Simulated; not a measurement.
**A sheet of Y2NF2 under strain**

A free-standing layer, 5 atoms in a cell of 3.384 × 3.384 Å at 120° (terminated MXene, hcp type), 5.43 Å between its outer nuclei, built from a prototype, its stability not tested in these runs. The program: PBE+D3(BJ), PAW, 420 eV, 12×12×1 mesh. It is strained by x per cent equally along both axes, atoms relaxed; y is the tensile stress along x per length. The small cell can't ripple, as a free sheet would under compression.

| x (%) | y (N/m) | vacuum level over E_F (eV) |
| --- | --- | --- |
| -4.0 | -9.46 | 4.50 |
| -2.0 | -4.44 | 4.37 |
| 0.0 | 0.00 | 4.28 |
| 2.0 | 3.90 | 4.21 |
| 4.0 | 7.27 | 4.16 |
| 7.0 | ? | ? |

Q: Fit y = c1 x + c2 x² to the other rows, give the stiffness, and predict the missing row.

A: Least squares on the rows shown. y = 2.090 x − 0.06838 x². The stiffness C11 + C12 is 100 c1 = 209 N/m, and the parabola would peak at x = 15 %, far outside the rows, so that is no strength. At x = 7.0 the fit asked for gives 11.28 N/m. The run gave 11.43 N/m, so the fit is 0.15 N/m too low, a small miss on the scale of the series. The form still works here, 38 % of the fitted range beyond its end.

In the withheld run the vacuum level lies 4.12 eV over E_F. Spin polarisation was left out, and a magnetic state may lie lower.

Wall-clock times with 5 atoms in the input, where recorded: PBE+D3(BJ) relaxation (5 runs), 69 s to 1.8 min each; PBE+D3(BJ) cell relaxation, 94 s. They ran on one thread (processor not recorded). This isn't a like-for-like benchmark. The program was a development build.
